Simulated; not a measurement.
**Equation of state of tantalum, diamond**

Computed with DFT, RPBE, plane waves (420 eV) with PAW, scalar-relativistic. The PAW files were generated under PBE, with cores re-solved for the functional.

The cell is scaled uniformly from the relaxed one, with fractional coordinates and shape fixed. Energies are extrapolated to zero smearing, pressures are those at the given smearing. Magnetic state: spin not included.

| V (Å³/atom) | E − E₀ (meV/atom) | P (GPa) |
| --- | --- | --- |
| 25.736 | 100.8 | 10.32 |
| 26.906 | 41.3 | 6.26 |
| 28.075 | 9.2 | 2.85 |
| 29.245 | 0.0 | 0.00 |
| 30.415 | 10.2 | -2.41 |
| 31.585 | 36.6 | -4.43 |
| 32.755 | 76.8 | -6.11 |

**Question.** Fit a third-order Birch-Murnaghan equation.

**Answer.** V₀ = 29.18 Å³/atom, B₀ = 66 GPa, B₀′ = 3.3.

Run times: 7 timed runs behind this (RPBE equation of state; inputs of 2 atoms) took 0.91 to 1.4 s of wall time each (median 1.2 s), on 2 threads of Arm Neoverse V2. The hosts were shared, so the times are rough. The program was a development build.
